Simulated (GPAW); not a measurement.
Runs of GPAW 26.7.0 on TiSe. It takes space group F-43m (No. 216, cubic). The conventional cell has a = 6.206 Å, b = 6.206 Å, c = 6.206 Å, α = 90.00°, β = 90.00°, γ = 90.00°. Ti (site symmetry -43m) has 4 Se at 2.69 Å as nearest neighbours. Se (site symmetry -43m) is surrounded by 4 Ti at 2.69 Å. The cell comes from a database or a generator and needn't be the stable form of this composition.

```csv
level,potentials or basis,spin,U,fixed moment (μB),gap on the mesh (eV),pressure (GPa),moment (μB)
PBEsol+U,"PAW data sets generated in the run's folder for this functional, pw","collinear, ferromagnetic start",Ti d U = 4 eV,-,1.73,-1.5,2.00
PBEsol+U,"PAW data sets generated in the run's folder for this functional, pw","collinear, random start",Ti d U = 4 eV,-,1.73,-1.5,2.00
PBEsol+U,"PAW data sets generated in the run's folder for this functional, pw","collinear, ferromagnetic start",Ti d U = 2 eV,3.0,-,-3.3,3.00
PBE+U,"GPAW PAW data sets (gpaw-data 1.2.1), pw","collinear, random start",Ti d U = 3 eV,-,(a),-0.5,2.00
```

Alike in all rows: task single point; cell as given; k mesh 5 × 5 × 5; cutoff (eV) 600; smearing gaussian 0.05 eV.

Task: Fill in the values left out.

Result: (a) 1.49.

Caveats: an odd mesh through Γ misses points on the zone boundary, where band edges often lie (some runs); the total moment is fixed, so each spin has its own Fermi level (some runs).

A k mesh can miss the band edges, and the runs leave out spin-orbit coupling on Se.

Wall-clock times with 2 atoms in the input: PBE+U single point, 16 s; PBEsol+U single point (3 runs), 17 to 18 s each. They ran on one thread of Arm Neoverse V2. The times give a sense of scale, and aren't a controlled comparison. The hosts were shared with other jobs, which can slow a run.
